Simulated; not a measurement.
GaAs: a two-dimensional sheet

It was reached by relaxing an invented guess, and it needn't be the stable form of this composition.

The calculation used DFT PBE+D3(BJ), scalar-relativistic, plane waves, PAW. Plane waves to 420 eV, a k mesh through Γ of 12×12×1 on the computed 4-atom cell and Gaussian smearing (0.02 eV); no spin polarisation.

Only a and b repeat, and vacuum parts the sheet from its images along c.

```xyz
4
Lattice="4.0287 0.0000 0.0000 -2.0143 3.4889 0.0000 0.0000 0.0000 31.3600" Properties=species:S:1:pos:R:3 pbc="T T F"
Ga    0.0000    2.3260    7.6574
Ga    2.0143    1.1630   11.0130
As    0.0000    0.0000    6.9710
As    0.0000    2.3260   10.3587
```

Energies over the elements count from the elements' standard structures at the same level, with no fitted energy shifts.

| Quantity | Value |
| --- | --- |
| Layer group | p3m1 (No. 69) |
| In-plane cell | a = 4.029 Å, b = 4.029 Å, γ = 120.0° |
| Area per atom | 3.51 Å² |
| Thickness between the outermost nuclei | 4.04 Å |
| Energy over the elements | +0.141 eV/atom |
| Band gap over mesh and path | 0.39 eV |
| Löwdin character of the top 1 eV of the valence band | As 4p 69 %, Ga 4p 23 % |
| Löwdin character of the lowest 1 eV of the conduction band | Ga 4p 41 %, As 4p 40 %, Ga 4s 15 % |
| Bader charges (e) | Ga1 0.60, Ga2 0.56, As3 -0.57, As4 -0.59 |

Levels along Γ–M–K–Γ, in eV from a zero inside the gap, sorted by energy at each point. Points in fractions of the primitive reciprocal vectors: Γ (0.000 0.000 0.000), M (0.500 0.000 0.000), K (0.333 0.333 0.000).
```tsv
point	k (1/Å, with 2π)	band 25	band 26	band 27	band 28	band 29	band 30	band 31
Γ	0.000	-1.55	-1.55	-0.20	-0.20	0.20	0.95	1.97
-	0.450	-3.06	-2.37	-1.04	-0.99	0.88	1.70	2.76
M	0.900	-2.95	-2.73	-1.57	-1.09	0.61	1.23	2.17
-	1.160	-3.90	-2.72	-2.43	-0.65	0.51	2.55	2.93
K	1.420	-4.53	-3.31	-2.31	-0.40	0.26	2.94	3.95
-	1.940	-3.14	-2.89	-1.70	-0.82	0.93	2.77	3.48
Γ	2.460	-1.55	-1.55	-0.20	-0.20	0.20	0.95	1.97
```

The last run used a 12×12×1 mesh for its 4-atom cell and Gaussian smearing of 0.02 eV. Kohn–Sham gaps at this level usually fall short of measured ones. Small gaps are read on the mesh alone, and bands can cross between its points.

Run time: one of the runs behind this, the PBE+D3(BJ) single point (4 atoms in its input), needed 5.3 min (wall time) on one thread of Intel Xeon at 2.5 GHz (Skylake/Cascade Lake), with a peak memory of 0.83 GiB. Command: `dft run input.yaml --threads 1 --pin off --max-ram 2560MiB --backend cpu --events-out ev --progress --plain --runs-dir out`. The host was shared, and the program was a development build.
